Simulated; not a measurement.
Input and command of a plane-wave DFT calculation:

```yaml
crystal:
  lattice:
    - [0.0, 4.2050869183, 4.2050869183]
    - [4.2050869183, 0.0, 4.2050869183]
    - [4.2050869183, 4.2050869183, 0.0]
  atoms:
    - { symbol: Rb, position: [0.5, 0.5, 0.5] }
    - { symbol: Rb, position: [0.25, 0.25, 0.25] }
    - { symbol: Rb, position: [0.75, 0.75, 0.75] }
    - { symbol: "N", position: [0.0, 0.0, 0.0], spin: 1.0 }
basis:
  ecutwfc: 420
kpoints:
  mp_grid: { grid: [4, 4, 4] }
hamiltonian:
  xc: pbe
scf:
  occupations: { method: gaussian, width: 0.1 }
  lower_state_search: "off"
output:
  forces: true
  stress: true
  eigenvalues: true
  populations: true
magnetization:
  spin_polarized: true
```

```bash
dft run input.yaml --threads 1 --pin off --max-ram 2560MiB --backend cpu --events-out ev --progress --plain --runs-dir out
```

Processor: Intel(R) Xeon(R) 6975P-C (Granite Rapids), 1 thread, on a host shared with other jobs.

How long does it run, and how much memory does it take?

About 3.8 s on 1 thread of Intel(R) Xeon(R) 6975P-C (Granite Rapids), on a shared host, peak memory 0.43 GiB. It solves 21 bands at 8 k points (the mesh reduced by the symmetry that the task leaves, which can be less than the crystal's) with about 2891 plane waves, in 19 SCF iterations.
